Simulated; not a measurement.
# Cl started on a P site in zincblende InP, 64 atoms, charge +1

All numbers come from an electronic-structure code (PAW, plane waves, no spin–orbit coupling) at the single k point (¼, ¼, ¼) without its symmetry partners. The atoms were relaxed with PBEsol in a fixed cell; other functionals are single points on those atoms unless said otherwise. The valence top and gap of the host come from its small cell on a dense mesh, with the band extrema sought between the mesh points, lined up by the mean potential, PBEsol gap 0.57 eV, r²SCAN gap 1.11 eV. The charge correction uses an assumed dielectric constant of 12.5.

Cell: a = 11.756 Å, b = 11.756 Å, c = 11.756 Å, α = 90.00°, β = 90.00°, γ = 90.00°.

Nearest atoms after relaxation, from the placed atom (for vacancies from the middle of the vacant sites): In at 2.75 Å, In at 2.80 Å, In at 2.81 Å, In at 2.82 Å.

Chemical potentials μ are those of reference phases of the elements at zero temperature by the same functional (the usual solids, diamond for C, grey Sn, and the molecules H2, N2, O2, F2, Cl2, Br2 and S8).

```csv
functional,E(defect) − E(host) − Σ nμ + q·E_VBM (eV),monopole (eV),alignment (eV),formation energy at E_F = VBM (eV),moment (μB),"wall time, shared host"
PBEsol,-0.21,0.14,-0.04,-0.11,1.0,57 s on NVIDIA H100 (relaxation)
r²SCAN,-0.05,0.14,-0.04,0.05,1.0,39 s on NVIDIA H100
```

How does the monopole term follow by hand for this cubic cell?

q²·α·e²/(4πε₀)/(2εL) with the Madelung constant α = 2.837 and e²/4πε₀ = 14.40 eV·Å: 1 × 2.837 × 14.40 / (2 × 12.5 × 11.756) = 0.14 eV.

r²SCAN one-electron levels near the gap (the ten most localised at most), from the host's valence top, not corrected for the charge's images:

```csv
level (eV),spin,filling,atoms sharing it,element of the atom with most weight
-0.22,up,1.00,44.7,spread
-0.22,up,1.00,44.7,spread
-0.21,down,1.00,44.7,spread
-0.21,down,1.00,44.7,spread
```

The charge may sit partly in a band of the host, at the cell's one k point and not at the band edge; then the formation energy is too high and the charge correction doesn't apply as it stands.

All elements are taken at their own reference at once; growth conditions shift these energies, within the limits that competing phases set.

One k point and a cell of this size can leave errors of several tenths of an eV in such numbers.
